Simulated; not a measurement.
**YbSe (rocksalt): zero-pressure volume and bulk modulus with PBE + D3(BJ)-ATM**

Aim: take the cell of YbSe (rocksalt) to zero pressure with PBE + D3(BJ)-ATM, then fit an equation of state.

Program: an electronic-structure code. Level of theory: DFT PBE + D3(BJ)-ATM, scalar-relativistic, plane waves, PAW. These are calculated values, not measurements.

**1. The system as given**

Symmetry: Fm-3m, No. 225, cubic system. Conventional cell: a = 5.867 Å, b = 5.867 Å, c = 5.867 Å, α = 90.00°, β = 90.00°, γ = 90.00°. Yb (site symmetry m-3m) is surrounded by 6 Se at 2.93 Å. Se (site symmetry m-3m) has 6 Yb at 2.93 Å as nearest neighbours.

As a file:

```
Yb Se
1.0
     0.00000    2.93350    2.93350
     2.93350    0.00000    2.93350
     2.93350    2.93350    0.00000
Yb Se
1 1
Direct
  0.50000 0.50000 0.50000
  0.00000 0.00000 0.00000
```

An earlier run on this cell at PBE gave -0.31 GPa at 25.244 Å³/atom (8×8×8 mesh), a metal on this mesh.

**2. At the given cell**

The input, input.yaml:

```yaml
crystal:
  lattice:
    - [0.0, 2.933499761, 2.933499761]
    - [2.933499761, 0.0, 2.933499761]
    - [2.933499761, 2.933499761, 0.0]
  atoms:
    - { symbol: Yb, position: [0.5, 0.5, 0.5] }
    - { symbol: Se, position: [0.0, 0.0, 0.0] }
basis:
  ecutwfc: 420
  ecutrho_ratio: 4
kpoints:
  mp_grid: { grid: [8, 8, 8] }
hamiltonian:
  xc: pbe
  dispersion: d3bjatm
scf:
  occupations: { method: gaussian, width: 0.05 }
output:
  forces: true
  stress: true
  eigenvalues: true
```

The run is started by

```bash
> dft run input.yaml --threads 4 --pin off --max-ram 6144MiB --backend cpu --events-out ev --progress --plain --runs-dir out
```

The runs that follow: A step to a new volume; A step to a new volume; Volume × 0.98 of the new zero; Volume × 1.02 of the new zero; Volume × 0.96 of the new zero; Volume × 1.04 of the new zero.

What does the calculation give? Wanted: V0; B0; gap on the mesh; dispersion energy.

**Answer**, as computed:

```
         quantity           value
               V0  23.970 Å³/atom
               B0          57 GPa
  gap on the mesh    none (metal)
dispersion energy   -388 meV/atom
      time in all           6.1 s
```

In words: PBE + D3(BJ)-ATM puts the minimum at 23.97 Å³/atom, -5.0 % from the cell given, which stood at -0.3 GPa under PBE, with a bulk modulus of 57 GPa. A measured lattice constant a of YbSe is 5.934 Å (a printed reference work, data compilation, original work of 1974); the calculated 5.766 Å misses it by -2.8 %. The calculation is for 0 K without zero-point motion. Spin polarisation wasn't allowed in this run. Without a U the filled Yb 4f bands lie too high, so the metal holds for this level alone. Spin–orbit coupling is left out, though the cell holds Yb; it splits the 4f levels.

**Sources of the measured values.**

From a printed reference work, data compilation, original work of 1974, for a bulk crystal of YbSe: lattice constant a 5.934 ± 0.001 Å.

Timing: 8 of the runs behind this (inputs of 2 atoms) took 0.83 to 0.93 s of wall time each (median 0.86 s), on 4 threads of Arm Neoverse V1. Of these: PBE single point, 0.92 s. The hosts were shared with other jobs. The program was a development build.
